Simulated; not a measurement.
What DFT gives for YRh2

```
CELL_PARAMETERS angstrom
0.00000 3.64185 3.64185
3.64185 0.00000 3.64185
3.64185 3.64185 0.00000
ATOMIC_POSITIONS crystal
Y 0.00000 0.00000 0.00000
Y 0.25000 0.25000 0.25000
Rh 0.62500 0.62500 0.62500
Rh 0.12500 0.62500 0.62500
Rh 0.62500 0.62500 0.12500
Rh 0.62500 0.12500 0.62500
```

Level: PBE, no spin polarisation; 420 eV; 6×6×6 Γ-centred mesh; methfessel-paxton occupations (width 0.0734 eV); the program, fixed geometry.

Question: Describe some of the short contacts.

Answer: Rh–Rh at 2.58 Å: least valence density 0.45 e/Å³ and ELF 0.27 there. Y–Rh at 3.02 Å: least valence density 0.20 e/Å³ and ELF 0.17 there. Y–Y at 3.15 Å: least valence density 0.10 e/Å³ and ELF 0.04 there. These are pseudo-fields; inside the PAW spheres they differ from the all-electron ones.

Question: Is there a gap?

Answer: It is a metal, with about 2.7 states/eV a cell as the mean within 0.25 eV of the Fermi level, mostly Rh d (68 %) and Y d (24 %).

Question: How is the charge shared?

Answer: Bader charges in e: Y +1.52, Rh -0.76. In the mean Y gives up most and Rh takes most.

Question: What does the stress say?

Answer: The pressure is 20.8 GPa (compression positive), so with the atoms held at these fractions the cell would first expand.

Question: What is the formation energy?

Answer: -0.63 eV an atom against the elements' usual phases (free molecules for gases, crystals otherwise, with no correction for O₂ or N₂), so it is bound against them; other compounds may still compete. Relaxing would lower it.

Origin: a known structure type with other elements, at an estimated volume, so it need not be a known compound. Caveats: atoms or cell far from equilibrium.

Run time: the run behind this (6 atoms in its input) needed 52 s (wall time) on one thread (processor not recorded). The program was a development build.
